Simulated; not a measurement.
input.yaml

```yaml
crystal:
  lattice:
    - [0.0, 2.5237394854, 2.5237394854]
    - [2.5237394854, 0.0, 2.5237394854]
    - [2.5237394854, 2.5237394854, 0.0]
  atoms:
    - { symbol: "Y", position: [0.0, 0.0, 0.0] }
hamiltonian:
  xc: pbesol
  pseudopotentials:
    kind: paw
    paw:
      "Y": "pseudopotentials/Y.paw"
basis:
  ecutwfc: 420
  fft_grid_basis: typed
kpoints:
  mp_grid: { grid: [12, 12, 12], shift: [0, 0, 0] }
magnetization:
  spin_polarized: false
scf:
  occupations: { method: fermi_dirac, width: 0.1 }
  lower_state_search: "off"
output:
  stress: true
  write_density: true
  write_potential: true
  elf: true
  volumetric_format: npy
```

Terminal output

```
Warning: the record states the generating functional pbe (its physics header spells it `PBE`), which answers neither for hamiltonian.xc's functional nor for the pbesol family's — results may be inconsistent (PPs are generated against a specific XC)
Engine: dft, x86_64-unknown-linux-gnu
Pseudopotentials: kind: paw
Pseudopotential: Y, paw, valence charge 11, recommended cutoff 420 eV (normal) 
Functional definition: PBEsol
  exchange = pbesol_x
  correlation = pbesol_c
Crystal: 1 atoms, lattice volume = 32.149 Å³
Basis set: ecut = 420 eV, 609 PW (Γ)
Bands: 10, of which v1, the nominal top of the filled ones, is band 6 counted from 1 (5 counted from 0)
Symmetry: 48 space group operations
Space group: Fm-3m (ITA 225), of the structure as read, at distance tolerance 3.2e-5 Å
k-points: 72 of 1728
Non-local potential: Y, projectors of the file, l = 0: 3, l = 1: 2, l = 2: 2, l = 3: 1
PAW form: soft (Blöchl's): semilocal exchange-correlation on the pseudo side does not see the compensation charge
PAW frozen core: Y, regenerated for the run's functional, and the local potential with it (the file was generated under x = pbe(κ = 0.804, μ = 0.2195149727645171), c = pbe(β = 0.06672455060314922))
PAW one-centre angular grid: Y, 590 points (default); XC on 64 Gauss nodes
Initial density: superposition of atomic densities (neutral atoms: chi_scale 0, normalization atom), corrected by the library's trained network
Initial wavefunctions: pseudopotential atomic-orbital guess
Functional: x = pbesol(κ = 0.804, μ = 0.12345679012345678), c = pbesol(β = 0.046)
SCF iter   1: F=—  HF=-3795.072266 eV  |F-HF|=—  |Δ(HF+E_count)|=         —  Δρ=2.34e-3  dr2=1.41e-3  ethr=1.77e-3  ⟨swp⟩=5.0  Hψ=4070  notcnv=0
SCF iter   2: F=—  HF=-3795.072197 eV  |F-HF|=—  |Δ(HF+E_count)|=   6.89e-5  Δρ=1.39e-3  dr2=6.43e-4  ethr=1.28e-5  ⟨swp⟩=2.1  Hψ=1530  notcnv=0
SCF iter   3: F=—  HF=-3795.072107 eV  |F-HF|=—  |Δ(HF+E_count)|=   8.94e-5  Δρ=3.97e-4  dr2=5.19e-5  ethr=5.85e-6  ⟨swp⟩=1.9  Hψ=791  notcnv=0
SCF iter   4: F=—  HF=-3795.072084 eV  |F-HF|=—  |Δ(HF+E_count)|=   2.31e-5  Δρ=1.14e-4  dr2=2.53e-6  ethr=4.72e-7  ⟨swp⟩=2.4  Hψ=1102  notcnv=0
SCF iter   5: F=—  HF=-3795.072084 eV  |F-HF|=—  |Δ(HF+E_count)|=   4.91e-7  Δρ=2.78e-5  dr2=1.94e-7  ethr=2.30e-8  ⟨swp⟩=2.0  Hψ=1104  notcnv=0
SCF iter   6: F=-3795.072084 eV  HF=-3795.072084 eV  |F-HF|=7.99e-9  |Δ(HF+E_count)|=   6.78e-8  Δρ=6.96e-6  dr2=1.17e-8  ethr=9.09e-10  ⟨swp⟩=7.2  Hψ=3439  notcnv=0
SCF 1 converged in 6 iterations: F = -3795.072084 eV  dr2 = 1.17e-8
SCF converged after 6 iterations
Free energy (F): -3795.072084 eV
Harris-Foulkes:  -3795.072084 eV  (|F-HF|=7.99e-9)
Internal energy: -3795.018416 eV  (E = F + TS)
E sigma→0 (E₀):  -3795.045250 eV
Entropy (-TS):   -0.053668 eV (-53.668 meV/atom)
Fermi energy:    9.513645 eV
--- Per-component energies (eV) ---
  E_band       = -119.155410
  E_kinetic    = 304.673312
  E_local      = -607.848734  (includes V_loc(G=0)·N_el)
  E_nonlocal   = 51.878822
  E_hartree    = 192.232320
  E_xc         = -171.298905
  E_vxc        = -197.623276  (∫ρ·V_xc dr)
  E_paw        = -2773.471635  (= ΣΔE_a)
  E_vpaw       = -54.697593  (= ΣTr[D̂ρ^β])
  E_aug_tail   = 0.000002  (compensation charges beyond the density's cutoff)
  E_ewald      = -791.332371
  E_core_change = 0.148773  (= ΣΔE_core)
  E_smearing   = -0.053668  (= −TS)
  E_closure    = 0.000000  (closes the sum)
  Σ components = -3795.072084   (vs F -3795.072084, Δ=0.00e0)
--- Stress (GPa, compression-positive) ---
       -1.478169      -0.000000       0.000000
        0.000000      -1.478169      -0.000000
        0.000000       0.000000      -1.478169
  P = ⅓ Tr σ = -1.4782 GPa (-14.782 kbar)
--- Band table (eV; the first three rows and the last of 72) ---
  k-point 0: bands = ["-33.0113", "-12.7311", "-12.7311", "-12.7311", "4.7642", "11.3037", "11.3037", "11.3037", "13.3471", "13.3471"]
  k-point 1: bands = ["-33.0067", "-12.7734", "-12.7364", "-12.7364", "4.9385", "11.1090", "11.3855", "11.3855", "13.2563", "13.2563"]
  k-point 2: bands = ["-32.9939", "-12.8873", "-12.7509", "-12.7509", "5.4304", "10.6676", "11.5481", "11.5481", "13.1330", "13.1330"]
  k-point 71: bands = ["-32.9182", "-13.1208", "-13.1208", "-12.9530", "8.7484", "9.7699", "9.7699", "12.1516", "15.2711", "17.0309"]
```

The PBEsol equation of state behind this took 1.3 s (wall time) on 2 threads (processor not recorded). The program was a development build.
